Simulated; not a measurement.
All numbers below come from DFT PBE, scalar-relativistic, plane waves, PAW. All cells share a 420 eV cutoff and Γ-centred k meshes spaced at most about 0.3 Å⁻¹ (about 0.25 or finer for metals, 2π included). Cells run with spin keep no moment; the others have no spin polarisation.

All energies are static (0 K, no zero-point motion).

Two relaxed structures of Ta2TiN3:

A.

```
CELL_PARAMETERS angstrom
2.93973 0.00000 0.00000
-1.46986 2.54588 0.00000
0.00000 0.00000 8.48359
ATOMIC_POSITIONS crystal
Ti 0.00000 0.00000 0.00000
Ta 0.00000 0.00000 0.32882
Ta 0.00000 0.00000 0.67118
N 0.66667 0.33333 0.83639
N 0.66667 0.33333 0.16361
N 0.66667 0.33333 0.50000
```

B.

```
CELL_PARAMETERS angstrom
3.07016 0.00000 0.00000
-1.53508 2.65883 0.00000
0.00000 0.00000 7.64103
ATOMIC_POSITIONS crystal
Ti 0.00000 0.00000 0.00000
Ta 0.33333 0.66667 0.67340
Ta 0.66667 0.33333 0.32660
N 0.66667 0.33333 0.84146
N 0.00000 0.00000 0.50000
N 0.33333 0.66667 0.15854
```

Problem. Which would you expect to be lower, and how large is the difference?

Solution. A is lower, by 76 meV/atom. A has Ti and Ta ordered on tungsten carbide sites, space group P-6m2 (No. 187), 10.6 Å³/atom and no gap on its mesh; B has Ti and Ta ordered on rock salt sites, space group P-3m1 (No. 164), 10.4 Å³/atom and no gap. Counting N atoms around Ta and Ti (those within 1.25 times the shortest such distance or 1.15 times the sum of covalent radii, 1.27 where that leaves under three), A and B both have Ta 6, Ti 6. Both come from invented guesses. The lowest form computed isn't among them: it has space group P-62m (No. 189), 11.3 Å³/atom and lies 34 meV/atom below the best shown.

Spin–orbit coupling, which can matter for Ta, is left out. Cells relaxed within their symmetry can be saddle points. Some types were kept out of the candidates beforehand, so the set may lack a known form.
